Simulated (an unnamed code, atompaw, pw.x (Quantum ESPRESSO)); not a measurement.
**Equation-of-state test of one PAW (atompaw) potential (sulfur (S))**

sulfur (S), PAW, made with atompaw 4.2.0.5 (PBE, scalar-relativistic). Core [Ne], reference 3s2 3p4. Waves: 3s (bound): rc 1.35 bohr; 3s channel at 1.25 Ry: rc 1.20 bohr; 3p (bound): rc 1.35 bohr; 3p channel at -0.15 Ry: rc 1.35 bohr; 3d channel at 0.05 Ry: rc 1.35 bohr. Local part: bessel scheme, radius 0.95 bohr. Core correction: smooth core density matched at 0.75 bohr. Augmentation charge: sinc compensation charge, radius 1.00 bohr; PAW radius 1.35 bohr; waves and projectors: custom polynom vanderbiltortho.

Crystal test: bcc S in pw.x 7.5, no spin, 15³ k-points, Fermi–Dirac smearing 0.01 Ry, cutoffs 55/550 Ry. The lattice is a test structure that the element need not adopt, and mesh and smearing are coarse.

pw.x input:

```
&control
  calculation='scf', prefix='x', pseudo_dir='./', outdir='./tmp', tstress=.true., disk_io='low'
/
&system
  ibrav=0, nat=1, ntyp=1, ecutwfc=55, ecutrho=550, nbnd=10,
  occupations='smearing', smearing='fd', degauss=0.01
/
&electrons
  conv_thr=1e-09, mixing_beta=0.4, electron_maxstep=70
/
ATOMIC_SPECIES
S 1.0 S.UPF
CELL_PARAMETERS angstrom
  -1.57671351 1.57671351 1.57671351
  1.57671351 -1.57671351 1.57671351
  1.57671351 1.57671351 -1.57671351
ATOMIC_POSITIONS crystal
S 0.0000 0.0000 0.0000
K_POINTS automatic
15 15 15 0 0 0
```

```bash
pw.x < S.scf.in > S.scf.out
```

How does the run end?

It converges; the pressure is 0.97 GPa against 0.88 GPa from all-electron LAPW. The logarithmic derivative shows an extra or strongly shifted pseudo pole above the reference energy (p near 0.46 Ry). The log shows:

```
     lattice parameter (alat)  =       5.1607  a.u.
     unit-cell volume          =     105.8071 (a.u.)^3
     number of electrons       =         6.00
     number of Kohn-Sham states=           10
     kinetic-energy cutoff     =      55.0000  Ry
     charge density cutoff     =     550.0000  Ry
     scf convergence threshold =      1.0E-09
     Exchange-correlation= SLA PW PBX PBC
     number of k points=   120  Fermi-Dirac smearing, width (Ry)=  0.0100
     iteration #  1     ecut=    55.00 Ry     beta= 0.40
     c_bands:  1 eigenvalues not converged
     c_bands:  2 eigenvalues not converged
     c_bands:  2 eigenvalues not converged
     c_bands:  1 eigenvalues not converged
     [... 28 repeated lines left out ...]
     total energy              =     -66.21171732 Ry
     estimated scf accuracy    <       0.00092541 Ry
     iteration #  2     ecut=    55.00 Ry     beta= 0.40
     total energy              =     -66.21180350 Ry
     estimated scf accuracy    <       0.00028518 Ry
     iteration #  3     ecut=    55.00 Ry     beta= 0.40
     [... 3 repeated lines left out ...]
     total energy              =     -66.21182765 Ry
     estimated scf accuracy    <       0.00000932 Ry
     iteration #  4     ecut=    55.00 Ry     beta= 0.40
     [... 3 repeated lines left out ...]
     total energy              =     -66.21182953 Ry
     estimated scf accuracy    <       0.00000005 Ry
     iteration #  5     ecut=    55.00 Ry     beta= 0.40
     [... 3 repeated lines left out ...]
     total energy              =     -66.21182957 Ry
     estimated scf accuracy    <          4.6E-09 Ry
     iteration #  6     ecut=    55.00 Ry     beta= 0.40
     the Fermi energy is     9.3194 ev
!    total energy              =     -66.21182957 Ry
     estimated scf accuracy    <          2.2E-10 Ry
     smearing contrib. (-TS)   =      -0.00363781 Ry
     convergence has been achieved in   6 iterations
          total   stress  (Ry/bohr**3)                   (kbar)     P=        9.74
```

Timing: one of the runs behind this, made with atompaw, needed 1.2 s of wall time on one thread of Intel Xeon Platinum 8488C. The command was `atompaw < S.input > S.log`. The host was shared with other jobs, which can slow a run.
